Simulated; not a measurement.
Theory: DFT PBE, scalar-relativistic, plane waves, PAW, and for the lanthanide a 4f-in-core norm-conserving potential. Settings: cutoff 690 eV, Γ-centred meshes spaced at most about 0.3 Å⁻¹, and about 0.25 Å⁻¹ or finer for metals (2π included), Gaussian smearing. No spin polarisation.

These are static total energies at zero pressure.

Question: Order these relaxed structures of Ba3Tb by energy, lowest first, with the energy over the lowest of them.
A.

```cif
data_structure
_symmetry_space_group_name_H-M 'Fm-3m'
_symmetry_Int_Tables_number 225
_cell_length_a 9.3568
_cell_length_b 9.3568
_cell_length_c 9.3568
_cell_angle_alpha 90.000
_cell_angle_beta 90.000
_cell_angle_gamma 90.000
_cell_volume 819.18
loop_
_atom_site_label
_atom_site_type_symbol
_atom_site_symmetry_multiplicity
_atom_site_Wyckoff_symbol
_atom_site_fract_x
_atom_site_fract_y
_atom_site_fract_z
_atom_site_occupancy
Ba1 Ba 8 c 0.25000 0.75000 0.75000 1
Ba2 Ba 4 b 0.50000 0.00000 0.00000 1
Tb1 Tb 4 a 0.00000 0.00000 0.00000 1
```

B.

```cif
data_structure
_symmetry_space_group_name_H-M 'Pm-3m'
_symmetry_Int_Tables_number 221
_cell_length_a 5.8941
_cell_length_b 5.8941
_cell_length_c 5.8941
_cell_angle_alpha 90.000
_cell_angle_beta 90.000
_cell_angle_gamma 90.000
_cell_volume 204.77
loop_
_atom_site_label
_atom_site_type_symbol
_atom_site_symmetry_multiplicity
_atom_site_Wyckoff_symbol
_atom_site_fract_x
_atom_site_fract_y
_atom_site_fract_z
_atom_site_occupancy
Ba1 Ba 3 c 0.50000 0.50000 0.00000 1
Tb1 Tb 1 a 0.00000 0.00000 0.00000 1
```

C.

```cif
data_structure
_symmetry_space_group_name_H-M 'R-3c:H'
_symmetry_Int_Tables_number 167
_cell_length_a 10.5071
_cell_length_b 10.5071
_cell_length_c 13.2995
_cell_angle_alpha 90.000
_cell_angle_beta 90.000
_cell_angle_gamma 120.000
_cell_volume 1271.55
loop_
_atom_site_label
_atom_site_type_symbol
_atom_site_symmetry_multiplicity
_atom_site_Wyckoff_symbol
_atom_site_fract_x
_atom_site_fract_y
_atom_site_fract_z
_atom_site_occupancy
Ba1 Ba 18 e 0.58234 0.66667 0.91667 1
Tb1 Tb 6 b 0.33333 0.66667 0.16667 1
```

Answer: A (0 meV/atom), B (23 meV/atom), C (112 meV/atom). Forms: A BiF3 (D0_3) type, Fm-3m; B Cu3Au (L1_2) type, Pm-3m; C R-3c. Counting all near atoms (those within 1.25 times the shortest distance at each site; a plus sign parts nearer from farther groups): A has Ba 8+6, Tb 8+6; B has Ba 12, Tb 12; C has Ba 2+12, Tb 12. All come from invented guesses. Even the lowest of the cells shown lies +0.21 eV/atom against the elements.

The k mesh leaves some 4 meV/atom of noise in the energy of each metallic cell. Cells relaxed within their symmetry can be saddle points. Some structure types and database cells were kept out of the candidates from the start, so a known form may be missing.

The lanthanide is trivalent by construction, without f bands, f moments or other valences. The reference runs of the other elements, and any phases without the lanthanide, used 420 eV, which shifts energies against them by under 10 meV/atom. The lanthanide's reference is the lowest of its hcp, dhcp and fcc cells.
